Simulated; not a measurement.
**Computed properties of Al3BP4 (ordering on zincblende)**

All numbers come from a PAW code. Note: simulated data, non-magnetic, for a generated structure that need not be the stable one.

Structure: an ordered 8-atom cell of Al3BP4 on the zincblende lattice (I-42m), at its r2SCAN minimum. It is tetragonal, I-42m (No. 121); a = 5.260 Å, c = 10.440 Å in the conventional setting, 18.05 Å³ an atom. B has 4 P at 2.02 Å; P has 1 B at 2.02 Å and 3 Al at 2.35–2.40 Å; Al has 4 P at 2.35 Å; Al has 4 P at 2.40 Å.

On this one geometry the levels give:

| level | k mesh | gap (eV) | kind | edges | least direct gap (eV) | rough cost |
| --- | --- | --- | --- | --- | --- | --- |
| PBE | 8×8×8 | 1.12 | direct | Γ | 1.12 | 60 core-seconds |
| r2SCAN | 8×8×8 | 1.41 | direct | Γ | 1.41 | 90 core-seconds |
| HSE06 | 4×4×4 | 1.80 | direct | Γ | 1.80 | 12 core-minutes |
| PBE0 | 4×4×4 | 2.47 | direct | Γ | 2.47 | 12 core-minutes |

PBE: smearing of 0.02 eV; the others have fixed occupations.
Wave cutoffs: 420 eV, 500 eV (r2SCAN).
Costs come from shared machines and give only the order; PBE's includes the band path. The runs had 4 threads of Intel(R) Xeon(R) Processor @ 2.50GHz (Skylake/Cascade Lake), with other jobs on the host.

The HSE06 gap is direct at Γ: 1.80 eV. With r2SCAN, at Γ the top three valence levels group as 2+1 from the top, spread over 122 meV.

r2SCAN covers 43 % of the step from PBE to HSE06, while HSE06 needs about 8 times r2SCAN's rough cost (on a coarser mesh). Among these functionals the gap stays direct.

The splittings at Γ are without spin-orbit coupling, which regroups them where it is of like size.
